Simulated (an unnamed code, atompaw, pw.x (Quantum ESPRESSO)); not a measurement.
**Equation-of-state test of one PAW (atompaw) potential (Ag (Z = 47))**

atompaw 4.2.0.5 input, output lines left out:

```
Ag 47
GGA-PBE scalarrelativistic loggrid 1500 logderivrange -9 5 351
5 5 4 0 0 0
5 0 1
5 1 0
0 0 0
c
c
c
v
v
c
c
v
v
c
v
2
1.90 1.90 1.65 1.50
n
n
y
4.8
n
bloechl besselshape
3 0 troulliermartins
```

Crystal test: bcc Ag in pw.x 7.5, no spin, 14³ k-points, Fermi–Dirac smearing 0.01 Ry, cutoffs 170/900 Ry. The reference is all-electron LAPW (unnamed code) with the same functional, mesh and smearing; V0 and B0 come from Birch–Murnaghan fits to the pressures at five volumes. Errors are pseudo minus all-electron; Δ is the rms difference of the E(V) curves that follow from these fits, minima aligned, over ±6 % about the mean V0. Mesh and smearing are coarse, so the numbers serve the comparison and aren't converged zero-temperature values; the lattice is a test structure that the element need not adopt.

All-electron: a0 = 3.302 Å (V0 = 18.01 Å³/atom), B0 = 87.5 GPa.

**Question.** How far does the potential miss the all-electron equation of state?

**Answer.** mean pressure error (GPa): -0.20; a0 (Å): 3.300; a0 error (%): -0.07; B0 error (%): +0.6; Δ (meV/atom): 0.8.

```csv
V (Å³/atom),P all-electron (GPa),P pseudo (GPa)
17.054,5.55,5.33
17.503,2.69,2.48
17.952,0.27,0.07
18.401,-1.78,-1.96
18.850,-3.51,-3.69
```

**Question.** At the middle volume, how do free energy and pressure move when the wave cutoff is lowered (ecutrho held at 900 Ry)?

**Answer.**

| cutoff (Ry) | shift of F (meV/atom) | shift of P (GPa) |
| --- | --- | --- |
| 76 | +285.9 | -8.01 |
| 102 | +63.5 | -2.32 |
| 136 | +7.1 | -0.33 |

The 8 pw.x runs together took about 19 min on one core of a shared server CPU.
